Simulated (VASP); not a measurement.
# TaS2 in VASP: a series of runs

One sheet, TaS2, is run at these levels: PBE+D4; tasks: single point.

All numbers are computed with VASP 6.6.1; they aren't measurements. Logs are shortened: lines on timing, memory, paths and dates and some standing lists are left out, and cuts for length are marked.

**1. Starting point**

The cell holds a sheet with vacuum, 3 atoms: a = 3.318 Å, b = 3.318 Å, c = 30.040 Å, α = 90.00°, β = 90.00°, γ = 120.00°.

The cell was built by a generator and needn't be a form met in nature.

**2. Single point, PBE+D4**

Contents of INCAR:

```
SYSTEM = TaS2
PREC = Accurate ; ENCUT = 520
EDIFF = 1E-7 ; ISMEAR = 0
SIGMA = 0.08 ; LREAL = .False.
LASPH = .True. ; NELM = 100
ALGO = Normal ; ISIF = 2
LWAVE = .False. ; LCHARG = .True.
LDIPOL = .True. ; IDIPOL = 3
DIPOL = 0.5 0.5 0.285 ; GGA = PE
IVDW = 13 ; LELF = .True.
LVHAR = .True. ; LVACPOTAV = .True.
NBANDS = 18
```

Contents of KPOINTS:

```
Automatic mesh
0
Gamma
  12 12 1
  0 0 0
```

Contents of POSCAR:

```
TaS2
1.0
    3.3178010484      0.0000000000      0.0000000000
   -1.6589005242      2.8732999926      0.0000000000
    0.0000000000      0.0000000000     30.0399999981
S Ta
2 1
Direct
    0.6666666667      0.3333333333      0.2328641684
    0.6666666667      0.3333333333      0.3370426226
    0.3333333333      0.6666666667      0.2849533955
```

Potentials or basis: VASP PAW PBE potentials, release 64 (S, Ta_pv).

On the command line:

```sh
> cat potpaw_PBE.64/S/POTCAR potpaw_PBE.64/Ta_pv/POTCAR > POTCAR
> mpirun -np 1 vasp_std > vasp.out
```

OUTCAR:

```text
SYSTEM = TaS2
   PREC = Accurate
   ENCUT = 520
   EDIFF = 1E-7
   ISMEAR = 0
   LREAL = .False.
   LASPH = .True.
   NELM = 100
   ISIF = 2
   GGA = PE
   IVDW = 13

 ion  position               nearest neighbor table
   1  0.667  0.333  0.233-   3 2.47   3 2.47   3 2.47
   2  0.667  0.333  0.337-   3 2.47   3 2.47   3 2.47
   3  0.333  0.667  0.285-   1 2.47   2 2.47   1 2.47   2 2.47   1 2.47   2 2.47

  LATTYP: Found a hexagonal cell.
 ALAT       =     3.3178010484
 C/A-ratio  =     9.0541896756

  Lattice vectors:

 A1 = (   3.3178010484,   0.0000000000,   0.0000000000)
 A2 = (  -1.6589005242,   2.8732999926,   0.0000000000)
 A3 = (   0.0000000000,   0.0000000000,  30.0399999981)

Analysis of symmetry for initial positions (statically):
=====================================================================
 Subroutine PRICEL returns:
 Original cell was already a primitive cell.

 Routine SETGRP: Setting up the symmetry group for a
 hexagonal supercell.

 Subroutine GETGRP returns: Found 12 space group operations
 (whereof  6 operations were pure point group operations)
 out of a pool of 24 trial point group operations.

The static configuration has the point symmetry C_3v.
 The point group associated with its full space group is D_3h.

Analysis of symmetry for dynamics (positions and initial velocities):
=====================================================================
 Subroutine PRICEL returns:
 Original cell was already a primitive cell.

 Routine SETGRP: Setting up the symmetry group for a
 hexagonal supercell.

 Subroutine GETGRP returns: Found 12 space group operations
 (whereof  6 operations were pure point group operations)
 out of a pool of 24 trial point group operations.

The dynamic configuration has the point symmetry C_3v.
 The point group associated with its full space group is D_3h.

 Subroutine INISYM returns: Found 12 space group operations
 (whereof  6 operations are pure point group operations),
 and found     1 'primitive' translations

----------------------------------------------------------------------------------------

                                     Primitive cell

  volume of cell :     286.3725

  direct lattice vectors                    reciprocal lattice vectors
     3.317801048  0.000000000  0.000000000     0.301404450  0.174015940  0.000000000
    -1.658900524  2.873299993  0.000000000     0.000000000  0.348031881  0.000000000
     0.000000000  0.000000000 30.039999998     0.000000000  0.000000000  0.033288948

  length of vectors
     3.317801048  3.317801048 30.039999998     0.348031881  0.348031881  0.033288948

  position of ions in fractional coordinates (direct lattice)
     0.666666667  0.333333333  0.232864168
     0.666666667  0.333333333  0.337042623
     0.333333333  0.666666667  0.284953395

  ion indices of the primitive-cell ions
   primitive index   ion index
                 1           1
                 2           2
                 3           3

----------------------------------------------------------------------------------------

 KPOINTS: Automatic mesh

Automatic generation of k-mesh.
 Grid dimensions read from file:
 generate k-points for:   12   12    1

 Generating k-lattice:

  Cartesian coordinates                     Fractional coordinates (reciprocal lattice)
     0.025117037  0.014501328  0.000000000     0.083333333 -0.000000000  0.000000000
     0.000000000  0.029002657  0.000000000     0.000000000  0.083333333  0.000000000
     0.000000000  0.000000000  0.033288948     0.000000000  0.000000000  1.000000000

  Length of vectors
     0.029002657  0.029002657  0.033288948

  Shift w.r.t. Gamma in fractional coordinates (k-lattice)
     0.000000000  0.000000000  0.000000000

 Subroutine IBZKPT returns following result:
 ===========================================

 Found     19 irreducible k-points:

 Following reciprocal coordinates:
            Coordinates               Weight
  0.000000  0.000000  0.000000      1.000000
  0.083333  0.000000  0.000000      6.000000
  0.166667 -0.000000  0.000000      6.000000
  0.250000 -0.000000  0.000000      6.000000
  0.333333 -0.000000  0.000000      6.000000
  0.416667  0.000000  0.000000      6.000000
[... 11 lines left out ...]
  0.333333  0.250000  0.000000     12.000000
  0.333333  0.333333  0.000000      2.000000
   k-points           NKPTS =     19   k-points in BZ     NKDIM =     19   number of bands    NBANDS=     18
   number of dos      NEDOS =    301   number of ions     NIONS =      3
   total plane-waves  NPLWV = 175616
   dimension x,y,z NGX =    28 NGY =   28 NGZ =  224
   dimension x,y,z NGXF=    56 NGYF=   56 NGZF=  448
   ions per type =               2   1
   NGX,Y,Z   is equivalent  to a cutoff of  14.03, 14.03, 12.40 a.u.
   NGXF,Y,Z  is equivalent  to a cutoff of  28.06, 28.06, 24.79 a.u.
 SYSTEM =  TaS2
   PREC   = accura    normal or accurate (medium, high low for compatibility)
   ISTART =      0    job   : 0-new  1-cont  2-samecut
   ICHARG =      2    charge: 1-file 2-atom 10-const
   ISPIN  =      1    spin polarized calculation?
   LNONCOLLINEAR =      F non collinear calculations
   LSORBIT =      F    spin-orbit coupling
   LASPH  =      T    aspherical Exc in radial PAW
   ENCUT  =  520.0 eV  38.22 Ry    6.18 a.u.   6.17  6.17 55.85*2*pi/ulx,y,z
   NELM   =    100;   NELMIN=  2; NELMDL= -5     # of ELM steps
   EDIFF  = 0.1E-06   stopping-criterion for ELM
   LREAL  =      F    real-space projection
   EDIFFG = 0.1E-05   stopping-criterion for IOM
   NSW    =      0    number of steps for IOM
   IBRION =     -1    ionic relax: 0-MD 1-quasi-New 2-CG
   NFREE  =      0    steps in history (QN), initial steepest desc. (CG)
   ISIF   =      2    stress and relaxation
   ISYM   =      2    0-nonsym 1-usesym 2-fastsym
   POTIM  = 0.5000    time-step for ionic-motion
   TEBEG  =    0.0;   TEEND  =   0.0 temperature during run
   PSTRESS=    0.0 pullay stress
   NELECT =      23.0000    total number of electrons
   NUPDOWN=      -1.0000    fix difference up-down
   EMIN   =  10.00;   EMAX   =-10.00  energy-range for DOS
   EFERMI =   0.00;   METHOD = LEGACY
   ISMEAR =     0;   SIGMA  =   0.08  broadening in eV -4-tet -1-fermi 0-gaus
   EFERMI_NEDOS =   21; number of points for ismear=-14 and -15
   IALGO  =     38    algorithm
   IMIX   =      4    mixing-type and parameters
     AMIX     =   0.40;   BMIX     =  1.00
     AMIX_MAG =   1.60;   BMIX_MAG =  1.00
  volume/ion in A,a.u.               =      95.46       644.18
  Fermi-wavevector in a.u.,A,eV,Ry     =   0.706329  1.334768  6.787955  0.498901
  Thomas-Fermi vector in A             =   1.792080
   LORBIT       =      0    0 simple, 1 ext, 2 COOP (PROOUT), +10 PAW based schemes
   GGA     = PE    functional components
   LHFCALC =     F    Hartree Fock is set to
   AEXX    =    0.0000 exact exchange contribution
   IVDW    =    13    specifies the selected vdW correction
   LEPSILON=     F    determine dielectric tensor
   LRPA    =     F    only Hartree local field effects (RPA)
 non-spin polarized calculation
 Gauss-broadening in eV      SIGMA  =   0.08
  energy-cutoff  :      520.00
  volume of cell :      286.37
 maximum number of plane-waves:      7752
 NGX is ok and might be reduce to    28
   NGX = 13   NGY = 13   NGZ =111

 dipolmoment           0.000000      0.000000     -0.000016 electrons x Angstroem

 number of electron      22.9999999 magnetization

 dipolmoment           0.000000      0.000000      0.000001 electrons x Angstroem

 Free energy of the ion-electron system (eV)
  ---------------------------------------------------
  ext. energy  EPLUGINS =         0.00000000
  ---------------------------------------------------
  free energy    TOTEN  =       -23.21550398 eV

  energy without entropy =      -23.20866306  energy(sigma->0) =      -23.21208352

 E-fermi :  -3.7547     XC(G=0):  -2.4597

 val. band max:       -3.8046030274   @ k =   0.1667   0.1667   0.0000
 cond. band min:      -3.7406400485   @ k =   0.2500  -0.0000   0.0000
 fundamental gap:      0.0639629789
 Fermi energy:        -3.7547065731

 k-point     1 :       0.0000    0.0000    0.0000
  band No.  band energies     occupation
      1     -38.2716      2.00000
      2     -38.1524      2.00000
      3     -38.1524      2.00000
      4     -17.8021      2.00000
      5     -16.2380      2.00000
      6      -9.3679      2.00000
[... 10 lines left out ...]
     17       0.9491      0.00000
     18       1.8364      0.00000

 k-point     2 :       0.0833    0.0000    0.0000
  band No.  band energies     occupation
      1     -38.2676      2.00000
      2     -38.1738      2.00000
      3     -38.1573      2.00000
      4     -17.7028      2.00000
      5     -16.2080      2.00000
      6      -9.2469      2.00000
[... 10 lines left out ...]
     17       1.3868      0.00000
     18       1.9663      0.00000

 k-point     3 :       0.1667   -0.0000    0.0000
  band No.  band energies     occupation
      1     -38.2566      2.00000
      2     -38.2320      2.00000
      3     -38.1707      2.00000
      4     -17.4220      2.00000
      5     -16.1233      2.00000
      6      -8.9181      2.00000
[... 10 lines left out ...]
     17       2.1240      0.00000
     18       2.3362      0.00000

 k-point     4 :       0.2500   -0.0000    0.0000
  band No.  band energies     occupation
      1     -38.3103      2.00000
      2     -38.2415      2.00000
      3     -38.1889      2.00000
      4     -17.0112      2.00000
      5     -16.0001      2.00000
      6      -8.5737      2.00000
[... 10 lines left out ...]
     17       2.6963      0.00000
     18       2.9095      0.00000

 k-point     5 :       0.3333   -0.0000    0.0000
  band No.  band energies     occupation
      1     -38.3874      2.00000
      2     -38.2265      2.00000
      3     -38.2070      2.00000
      4     -16.5582      2.00000
      5     -15.8669      2.00000
      6      -8.8745      2.00000
[... 10 lines left out ...]
     17       2.9706      0.00000
     18       3.5908      0.00000

 k-point     6 :       0.4167    0.0000    0.0000
  band No.  band energies     occupation
      1     -38.4431      2.00000
      2     -38.2202      2.00000
      3     -38.2154      2.00000
      4     -16.1890      2.00000
      5     -15.7617      2.00000
      6      -9.3307      2.00000
[... 10 lines left out ...]
     17       2.2062      0.00000
     18       3.9710      0.00000

 k-point     7 :       0.5000   -0.0000    0.0000
  band No.  band energies     occupation
      1     -38.4634      2.00000
      2     -38.2251      2.00000
      3     -38.2113      2.00000
      4     -16.0432      2.00000
      5     -15.7214      2.00000
      6      -9.5091      2.00000
[... 10 lines left out ...]
     17       1.6582      0.00000
     18       4.2109      0.00000

 k-point     8 :       0.0833    0.0833    0.0000
  band No.  band energies     occupation
      1     -38.2601      2.00000
      2     -38.2125      2.00000
      3     -38.1675      2.00000
      4     -17.5127      2.00000
      5     -16.1505      2.00000
      6      -9.0191      2.00000
[... 10 lines left out ...]
     17       1.9609      0.00000
     18       2.2161      0.00000
[... 124 lines left out ...]
     17       3.5495      0.00000
     18       3.9667      0.00000

 k-point    15 :       0.3333    0.1667    0.0000
  band No.  band energies     occupation
      1     -38.4247      2.00000
      2     -38.2652      2.00000
      3     -38.2114      2.00000
      4     -16.0573      2.00000
      5     -15.7076      2.00000
      6      -9.0190      2.00000
[... 10 lines left out ...]
     17       2.8175      0.00000
     18       4.4787      0.00000

 k-point    16 :       0.4167    0.1667    0.0000
  band No.  band energies     occupation
      1     -38.4381      2.00000
      2     -38.2737      2.00000
      3     -38.2078      2.00000
      4     -15.9299      2.00000
      5     -15.6690      2.00000
      6      -9.1289      2.00000
[... 10 lines left out ...]
     17       2.3238      0.00000
     18       4.9087      0.00000

 k-point    17 :       0.2500    0.2500    0.0000
  band No.  band energies     occupation
      1     -38.4064      2.00000
      2     -38.2840      2.00000
      3     -38.2114      2.00000
      4     -16.0620      2.00000
      5     -15.7030      2.00000
      6      -8.7846      2.00000
[... 10 lines left out ...]
     17       3.3942      0.00000
     18       4.3528      0.00000

 k-point    18 :       0.3333    0.2500    0.0000
  band No.  band energies     occupation
      1     -38.4103      2.00000
      2     -38.3150      2.00000
      3     -38.2058      2.00000
      4     -15.8643      2.00000
      5     -15.6372      2.00000
      6      -8.7407      2.00000
[... 10 lines left out ...]
     17       2.9828      0.00000
     18       4.1788      0.00000

 k-point    19 :       0.3333    0.3333    0.0000
  band No.  band energies     occupation
      1     -38.3873      2.00000
      2     -38.3511      2.00000
      3     -38.2038      2.00000
      4     -15.7926      2.00000
      5     -15.6095      2.00000
      6      -8.7306      2.00000
[... 10 lines left out ...]
     17       3.3171      0.00000
     18       3.5272      0.00000

------------------------ aborting loop because EDIFF is reached ----------------------------------------

 vacuum level on the upper side and lower side of the slab       (xc-potential included)        -0.095        -0.094

  DFT-D4 for vdW energy calculation

  Edisp (eV):   -0.72286

  FORCE on cell =-STRESS in cart. coord.  units (eV):
  Direction    XX          YY          ZZ          XY          YZ          ZX
  --------------------------------------------------------------------------------------
  -------------------------------------------------------------------------------------
  Total      -0.01465    -0.01465    -0.00662     0.00000     0.00000    -0.00000
  in kB      -0.08197    -0.08197    -0.03705     0.00000     0.00000    -0.00000
  external pressure =       -0.07 kB  Pullay stress =        0.00 kB

 VOLUME and BASIS-vectors are now :
 -----------------------------------------------------------------------------
  energy-cutoff  :      520.00
  volume of cell :      286.37
      direct lattice vectors                 reciprocal lattice vectors
     3.317801048  0.000000000  0.000000000     0.301404450  0.174015940  0.000000000
    -1.658900524  2.873299993  0.000000000     0.000000000  0.348031881  0.000000000
     0.000000000  0.000000000 30.039999998     0.000000000  0.000000000  0.033288948

 POSITION                                       TOTAL-FORCE (eV/Angst)
 -----------------------------------------------------------------------------------
      1.65890      0.95777      6.99524         0.000000     -0.000000     -0.002031
      1.65890      0.95777     10.12476        -0.000000      0.000000      0.002031
     -0.00000      1.91553      8.56000         0.000000      0.000000      0.000000
 -----------------------------------------------------------------------------------
    total drift:                               -0.000000      0.000000      0.000040

  FREE ENERGIE OF THE ION-ELECTRON SYSTEM (eV)
  ---------------------------------------------------
  free  energy   TOTEN  =       -23.9383641185 eV

  energy  without entropy=      -23.9315231918  energy(sigma->0) =      -23.93494366

 vacuum level on the upper side and lower side of the slab         2.144         2.144
```

Run time: 5.8 min. Hardware: 1 thread of Intel Xeon Platinum 8375C at 2.90GHz (Ice Lake), shared host; peak memory 0.45 GiB.

Results:

```
Free energy                     : -23.9384 eV
Band gap on the k mesh          : none (metal or under the smearing width)
Dispersion energy per atom      : -0.241 eV
Work function of the upper face : 5.90 eV
Work function of the lower face : 5.90 eV
```

Forces in eV/Å, atoms in the order of the input:
```
S    0.000  0.000 -0.002
S    0.000  0.000  0.002
Ta   0.000  0.000  0.000
```

**3. Single point, PBE+D4**

This run uses another cell than the first one, of 54.47 Å³/atom, 0.571 times its volume.

Contents of INCAR:

```
SYSTEM = TaS2
PREC = Accurate ; ENCUT = 520
EDIFF = 1E-6 ; ISMEAR = 0
SIGMA = 0.08 ; LREAL = .FALSE.
LASPH = .TRUE. ; NELM = 100
ALGO = Fast ; ISIF = 2
LWAVE = .FALSE. ; LCHARG = .FALSE.
LDIPOL = .TRUE. ; IDIPOL = 3
DIPOL = 0.5 0.5 0.500 ; GGA = PE
IVDW = 13 ; NBANDS = 18
```

Contents of KPOINTS:

```
regular mesh
0
G
  12 12 1
  0 0 0
```

Contents of POSCAR:

```
TaS2
1.0
    3.3200000000      0.0000000000      0.0000000000
   -1.6600000000      2.8752043406      0.0000000000
    0.0000000000      0.0000000000     17.1200000000
S Ta
2 1
Direct
    0.6666670000      0.3333330000      0.4088785047
    0.6666670000      0.3333330000      0.5911214953
    0.3333330000      0.6666670000      0.5000000000
```

Potentials or basis: VASP PAW PBE potentials, release 64 (S, Ta_pv).

On the command line:

```sh
> cat potpaw_PBE.64/S/POTCAR potpaw_PBE.64/Ta_pv/POTCAR > POTCAR
> mpirun -np 1 vasp_std > vasp.out
```

It took 3.1 min on 1 thread of Intel Xeon Platinum 8375C at 2.90GHz (Ice Lake), shared host; peak memory 0.31 GiB.

It converged, with:

```
Free energy                : -23.9395 eV
Largest force              : 0.075 eV/Å
Band gap on the k mesh     : none (metal or under the smearing width)
Dispersion energy per atom : -0.241 eV
```

Forces on the atoms (eV/Å):
```
S    0.000  0.000 -0.075
S    0.000  0.000  0.075
Ta   0.000  0.000  0.000
```

Levels at points of the mesh, in eV from the Fermi level:
| k point | band 7 | band 8 | band 9 | band 10 | band 11 | band 12 | band 13 | band 14 | band 15 | band 16 |
| --- | --- | --- | --- | --- | --- | --- | --- | --- | --- | --- |
| (0.00, 0.00, 0.00) | -2.43 | -2.43 | -1.55 | -1.29 | -1.29 | 1.02 | 3.30 | 3.30 | 3.39 | 3.39 |
| (0.50, 0.00, 0.00) | -4.40 | -3.82 | -2.91 | -1.56 | -1.24 | -0.27 | 3.67 | 4.05 | 4.50 | 5.32 |

The run has no spin-orbit coupling, so splittings on Ta are missing.
